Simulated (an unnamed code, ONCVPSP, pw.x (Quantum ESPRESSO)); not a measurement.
# pw.x on diamond Si: one setting changed

Potential: optimised norm-conserving Vanderbilt (ONCV), ONCVPSP 4.0.1.1 (patched build), PBE; core [Ne], reference 3s2 3p2; waves: 3s: rc 1.80 bohr, ncon 3, nbas 6, qcut 3 1/bohr, local; 3p: rc 2.00 bohr, ncon 5, nbas 9, qcut 3.4 1/bohr, 1 projector; d scattering state at 0.02 Ha: rc 1.90 bohr, ncon 4, nbas 7, qcut 4.8 1/bohr, 3 projectors, debl 3.3 Ha; local part: the s channel; core correction: Teter function, fcfact 2, rcfact 1.45.

The reference run (k-mesh 8³, cutoffs 75/300 Ry, Fermi–Dirac 0.01 Ry, mixing_beta 0.4, conv_thr 1e-9, no spin) gives -0.70 GPa at 20.463 Å³/atom, where all-electron LAPW gives -0.05 GPa. This run, with its own iteration cap, changes k-mesh points per axis to 1, a wrong or extreme entry chosen on purpose.

```
&control
  calculation='scf', prefix='x', pseudo_dir='./', outdir='./tmp', tstress=.true., disk_io='none'
/
&system
  ibrav=0, nat=2, ntyp=1, ecutwfc=75, ecutrho=300, nbnd=11,
  occupations='smearing', smearing='fd', degauss=0.01
/
&electrons
  conv_thr=1e-09, mixing_beta=0.4, electron_maxstep=70
/
ATOMIC_SPECIES
Si 1.0 Si.UPF
CELL_PARAMETERS angstrom
  0.00000000 2.73520428 2.73520428
  2.73520428 0.00000000 2.73520428
  2.73520428 2.73520428 0.00000000
ATOMIC_POSITIONS crystal
Si 0.0000 0.0000 0.0000
Si 0.2500 0.2500 0.2500
K_POINTS automatic
1 1 1 0 0 0
```

```bash
pw.x < Si.scf.in > Si.scf.out
```

Q: How does the run end?

A: It converges in 9 iterations; the free energy moves by +8.43 eV/atom and the pressure by +39.45 GPa. The result is not a property of the crystal.

```
Message from routine setup:
     using ibrav=0 with symmetry is DISCOURAGED, use correct ibrav instead
     lattice parameter (alat)  =       7.3098  a.u.
     unit-cell volume          =     276.1823 (a.u.)^3
     number of electrons       =         8.00
     number of Kohn-Sham states=           11
     kinetic-energy cutoff     =      75.0000  Ry
     charge density cutoff     =     300.0000  Ry
     scf convergence threshold =      1.0E-09
     Exchange-correlation= PBE
     number of k points=     1  Fermi-Dirac smearing, width (Ry)=  0.0100
     iteration #  1     ecut=    75.00 Ry     beta= 0.40
     total energy              =     -15.21074855 Ry
     estimated scf accuracy    <       0.31069896 Ry
     iteration #  2     ecut=    75.00 Ry     beta= 0.40
     total energy              =     -15.19010632 Ry
     estimated scf accuracy    <       0.09488514 Ry
     iteration #  3     ecut=    75.00 Ry     beta= 0.40
     total energy              =     -15.19539237 Ry
     estimated scf accuracy    <       0.00072669 Ry
     iteration #  4     ecut=    75.00 Ry     beta= 0.40
     total energy              =     -15.19563881 Ry
     estimated scf accuracy    <       0.00010121 Ry
     iteration #  5     ecut=    75.00 Ry     beta= 0.40
     total energy              =     -15.19565794 Ry
     estimated scf accuracy    <       0.00000269 Ry
     iteration #  6     ecut=    75.00 Ry     beta= 0.40
     total energy              =     -15.19565923 Ry
     estimated scf accuracy    <       0.00000036 Ry
     iteration #  7     ecut=    75.00 Ry     beta= 0.40
     total energy              =     -15.19565922 Ry
     estimated scf accuracy    <       0.00000001 Ry
     iteration #  8     ecut=    75.00 Ry     beta= 0.40
     total energy              =     -15.19565925 Ry
     estimated scf accuracy    <       0.00000003 Ry
     iteration #  9     ecut=    75.00 Ry     beta= 0.40
     the Fermi energy is     8.0908 ev
!    total energy              =     -15.19565926 Ry
     estimated scf accuracy    <          4.1E-11 Ry
     smearing contrib. (-TS)   =      -0.00026964 Ry
     The total energy is F=E-TS. E is the sum of the following terms:
     one-electron contribution =       5.67624103 Ry
     hartree contribution      =       1.69955872 Ry
     xc contribution           =      -5.89633530 Ry
     ewald contribution        =     -16.67485408 Ry
     convergence has been achieved in   9 iterations
          total   stress  (Ry/bohr**3)                   (kbar)     P=      387.42
     Message from routine punch:
     Nothing written, as per user request (disk_io='none')
```

The run took about 2.5 s on one core of a shared host (Neoverse-N1, 64 threads, 124 GiB, load 58).

The version of Quantum ESPRESSO was 7.5.
